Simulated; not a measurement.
# YbN: the cost of one run

Program: an electronic-structure code. Level of theory: DFT PBE+U (U_eff = 5 eV on Yb f), plane waves, PAW, no spin–orbit coupling unless a run says so. These are calculated values, not measurements.

2 further runs of the same task are left out: 2 that didn't finish.

### Step 1. Starting point

The structure is cubic, space group Fm-3m (No. 225). Conventional cell: a = 4.785 Å, b = 4.785 Å, c = 4.785 Å, α = 90.00°, β = 90.00°, γ = 90.00°. Yb (site symmetry m-3m) has 6 N at 2.39 Å as nearest neighbours. N (site symmetry m-3m) is surrounded by 6 Yb at 2.39 Å.

Structure file:

```
Yb N
1.0
     0.00000    2.39260    2.39260
     4.78520    2.39260    2.39260
     4.78520    4.78520    0.00000
Yb N
2 2
Cartesian
  2.3926 2.3926 2.3926
  4.7852 4.7852 2.3926
  0.0000 0.0000 0.0000
  2.3926 2.3926 0.0000
```

### Step 2. Ferromagnetic start, free, symmetry kept, no search

Input file input.yaml:

```yaml
crystal:
  lattice:
    - [0.0, 2.39259873, 2.39259873]
    - [4.78519746, 2.39259873, 2.39259873]
    - [4.78519746, 4.78519746, 0.0]
  atoms:
    - { symbol: Yb, position: [0.5, 0.5, 0.0], spin: 1.0 }
    - { symbol: "N", position: [0.0, 0.0, 0.0] }
    - { symbol: Yb, position: [0.5, 0.5, 0.5], spin: 1.0 }
    - { symbol: "N", position: [0.0, 0.0, 0.5] }
basis:
  ecutwfc: 420
  ecutrho_ratio: 4
kpoints:
  mp_grid: { grid: [7, 7, 7] }
hamiltonian:
  xc: pbe
  hubbard:
    sites: [{ site: 0, l: f, u_eff: 5.0 }, { site: 2, l: f, u_eff: 5.0 }]
scf:
  occupations: { method: gaussian, width: 0.05 }
  lower_state_search: "off"
  max_iter: 150
output:
  forces: true
  stress: true
  eigenvalues: true
  populations: true
  hubbard: { sites: [{ site: 0, l: f }, { site: 2, l: f }] }
magnetization:
  spin_polarized: true
```

Launch:

```
$ dft run input.yaml --threads 4 --pin off --max-ram 6144MiB --backend cpu --events-out ev --progress --plain --runs-dir out
```

What time and memory should one allow on 4 threads of Arm Neoverse V1, shared host?

About 8 s, with a peak of 0.51 GiB.
